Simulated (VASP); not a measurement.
Input of a VASP 6.6.1 run:

POSCAR

```
H5NF2
1.0
    8.4080000000      0.0000000000      0.0000000000
    0.0000000000      3.6700000000      0.0000000000
    0.0000000000      0.0000000000      8.1630000000
H N F
20 4 8
Direct
    0.5000000000      0.0000000000      0.0000000000
    0.0000000000      0.0000000000      0.5000000000
    0.0000000000      0.0000000000      0.0000000000
    0.5000000000      0.0000000000      0.5000000000
    0.7948907456      0.7161898235      0.8430892731
    0.7051092544      0.7161898235      0.6569107269
    0.7948907456      0.2838101765      0.1569107269
    0.7051092544      0.2838101765      0.3430892731
    0.2051092544      0.2838101765      0.1569107269
    0.2948907456      0.2838101765      0.3430892731
    0.2051092544      0.7161898235      0.8430892731
    0.2948907456      0.7161898235      0.6569107269
    0.6596262701      0.3891039791      0.7969703213
    0.8403737299      0.3891039791      0.7030296787
    0.6596262701      0.6108960209      0.2030296787
    0.8403737299      0.6108960209      0.2969703213
    0.3403737299      0.6108960209      0.2030296787
    0.1596262701      0.6108960209      0.2969703213
    0.3403737299      0.3891039791      0.7969703213
    0.1596262701      0.3891039791      0.7030296787
    0.7500000000      0.5521119441      0.7500000000
    0.7500000000      0.4478880559      0.2500000000
    0.2500000000      0.4478880559      0.2500000000
    0.2500000000      0.5521119441      0.7500000000
    0.8637088883      0.0000000000      0.0000000000
    0.6362911117      0.0000000000      0.5000000000
    0.1362911117      0.0000000000      0.0000000000
    0.3637088883      0.0000000000      0.5000000000
    0.0000000000      0.1256360219      0.6289031011
    0.5000000000      0.1256360219      0.8710968989
    0.0000000000      0.8743639781      0.3710968989
    0.5000000000      0.8743639781      0.1289031011
```

File INCAR.step1:

```
SYSTEM = H5NF2
PREC = Accurate
ENCUT = 520
ISMEAR = -1
SIGMA = 0.02
LREAL = Auto
LASPH = .True.
NELM = 100
NBANDS = 70
GGA = PE
ALGO = Normal
EDIFF = 1E-4
LWAVE = .True.
LCHARG = .False.
```

INCAR.step2

```
SYSTEM = H5NF2
PREC = Accurate
ENCUT = 520
EDIFF = 1E-8
ISMEAR = -1
SIGMA = 0.02
LREAL = Auto
LASPH = .True.
NELM = 100
ALGO = Normal
ISIF = 2
LWAVE = .False.
LCHARG = .False.
METAGGA = R2SCAN
LMIXTAU = .True.
LEFG = .True.
NBANDS = 70
ISTART = 1
```

Contents of KPOINTS:

```
Automatic mesh
0
Gamma
  3 6 3
  0 0 0
```

Potentials or basis: VASP PAW PBE potentials, release 64 (H, N, F).

Run with:

```bash
$ cat potpaw_PBE.64/H/POTCAR potpaw_PBE.64/N/POTCAR potpaw_PBE.64/F/POTCAR > POTCAR
$ cp INCAR.step1 INCAR
$ mpirun -np 1 vasp_std > vasp.out
$ cp INCAR.step2 INCAR
$ mpirun -np 1 vasp_std > vasp.out
```

(1) Predict the band gap on the k mesh.

(2) What does it give for the largest force?

(3) What does it give for the pressure?

Results:

(1) 7.62 eV, direct.

(2) 0.282 eV/Å.

(3) -2.5 GPa.

Caveat: the PAW data sets were made with another functional, which shifts forces and pressure a little; an odd mesh through Γ misses points on the zone boundary, where band edges often lie.

The VASP run behind this (32 atoms in its input) took 15 min on one MPI rank of AMD EPYC 9R45 (Zen 5). The host was shared with other jobs.
